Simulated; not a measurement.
Level of theory: DFT PBE, scalar-relativistic, plane waves, PAW. Settings: cutoff 420 eV, Γ-centred meshes spaced at most about 0.3 Å⁻¹, and about 0.25 Å⁻¹ or finer for metals (2π included), Gaussian smearing. No spin polarisation.

Temperature and zero-point effects are left out.

Task: Order these relaxed structures of Y2F by energy, lowest first, with the energy over the lowest of them.
1.

```cif
data_structure
_symmetry_space_group_name_H-M 'P-3m1'
_symmetry_Int_Tables_number 164
_cell_length_a 3.7130
_cell_length_b 3.7130
_cell_length_c 5.6192
_cell_angle_alpha 90.000
_cell_angle_beta 90.000
_cell_angle_gamma 120.000
_cell_volume 67.09
loop_
_atom_site_label
_atom_site_type_symbol
_atom_site_symmetry_multiplicity
_atom_site_Wyckoff_symbol
_atom_site_fract_x
_atom_site_fract_y
_atom_site_fract_z
_atom_site_occupancy
Y1 Y 2 d 0.33333 0.66667 0.25744 1
F1 F 1 a 0.00000 0.00000 0.00000 1
```

2.

```cif
data_structure
_symmetry_space_group_name_H-M 'P3m1'
_symmetry_Int_Tables_number 156
_cell_length_a 3.8391
_cell_length_b 3.8391
_cell_length_c 5.9981
_cell_angle_alpha 90.000
_cell_angle_beta 90.000
_cell_angle_gamma 120.000
_cell_volume 76.56
loop_
_atom_site_label
_atom_site_type_symbol
_atom_site_symmetry_multiplicity
_atom_site_Wyckoff_symbol
_atom_site_fract_x
_atom_site_fract_y
_atom_site_fract_z
_atom_site_occupancy
Y1 Y 1 c 0.66667 0.33333 0.43716 1
Y2 Y 1 b 0.33333 0.66667 0.92044 1
F1 F 1 b 0.33333 0.66667 0.48885 1
```

3.

```cif
data_structure
_symmetry_space_group_name_H-M 'P4/nmm:1'
_symmetry_Int_Tables_number 129
_cell_length_a 4.8299
_cell_length_b 4.8299
_cell_length_c 5.9123
_cell_angle_alpha 90.000
_cell_angle_beta 90.000
_cell_angle_gamma 90.000
_cell_volume 137.92
loop_
_atom_site_label
_atom_site_type_symbol
_atom_site_symmetry_multiplicity
_atom_site_Wyckoff_symbol
_atom_site_fract_x
_atom_site_fract_y
_atom_site_fract_z
_atom_site_occupancy
Y1 Y 2 a 0.00000 0.00000 0.00000 1
Y2 Y 2 c 0.50000 0.00000 0.46844 1
F1 F 2 c 0.50000 0.00000 0.05738 1
```

Result: 2 (0 meV/atom), 1 (38 meV/atom), 3 (91 meV/atom). Forms: cell 2 P3m1; cell 1 anti-cadmium iodide type, P-3m1; cell 3 P4/nmm. Counting F atoms around Y (those within 1.25 times the shortest such distance or 1.15 times the sum of covalent radii, 1.27 where that leaves under three; a slash parts the counts of unlike sites): cell 2 has Y 1/3; cell 1 has Y 3; cell 3 has Y 1/4. All come from invented guesses. The lowest form computed isn't among them: it has the cuprite type, space group Pn-3m (No. 224), 24.9 Å³/atom and lies 114 meV/atom below the best shown.

In P3m1, P-3m1 an odd number of electrons in the primitive cell allows no gap without spin; a larger cell or a magnetic state could open one. A magnetic state wasn't ruled out in cells without spin, among them P3m1, P-3m1. Cells relaxed within their symmetry can be saddle points. Some structure types and database cells were kept out of the candidates from the start, so a known form may be missing.
